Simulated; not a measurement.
Theory: DFT PBE, scalar-relativistic, plane waves, PAW. Settings: cutoff 420 eV, Γ-centred meshes spaced at most about 0.3 Å⁻¹, and about 0.25 Å⁻¹ or finer for metals (2π included), Gaussian smearing. No spin polarisation in the final relaxations.

Temperature and zero-point effects are left out. All come from trial cells, and lower structures may exist.

Task: These unrelaxed guesses for IrRu4 are each relaxed within their symmetry. Order them by the energy at which they end, lowest first.
A.

```
Ru Ir
1.0
    -2.99109    2.99109    1.89173
     2.99109   -2.99109    1.89173
     2.99109    2.99109   -1.89173
Ru Ir
4 1
Direct
  0.90000 0.70000 0.60000
  0.30000 0.90000 0.20000
  0.70000 0.10000 0.80000
  0.10000 0.30000 0.40000
  0.50000 0.50000 0.00000
```

B.

```
Ru Ir
1.0
     2.70493    0.00000    0.00000
    -1.35246    2.34254    0.00000
     0.00000    0.00000   21.36806
Ru Ir
8 2
Direct
  0.33333 0.66667 0.65000
  0.33333 0.66667 0.85000
  0.33333 0.66667 0.05000
  0.33333 0.66667 0.45000
  0.66667 0.33333 0.95000
  0.66667 0.33333 0.15000
  0.66667 0.33333 0.35000
  0.66667 0.33333 0.55000
  0.33333 0.66667 0.25000
  0.66667 0.33333 0.75000
```

Result: B (ends in P6_3/mmc, 0 meV/atom), A (ends in I4/m, 66 meV/atom).

Spin–orbit coupling, which can matter for Ir, is left out. Cells relaxed within their symmetry can be saddle points. Some candidate types were left out of the draw beforehand, so a known form may be missing.

Timing: of two of the runs behind this (PBE cell relaxation; inputs of 5 to 10 atoms), the shorter needed 3.1 min of wall time and the longer 6.4 min, on one thread of Arm Neoverse V2. Launch command: `dft run input.yaml --threads 1 --pin off --max-ram 2560MiB --backend cpu --events-out ev --progress --plain --runs-dir out`. The hosts were shared with other jobs. The program was a development build.
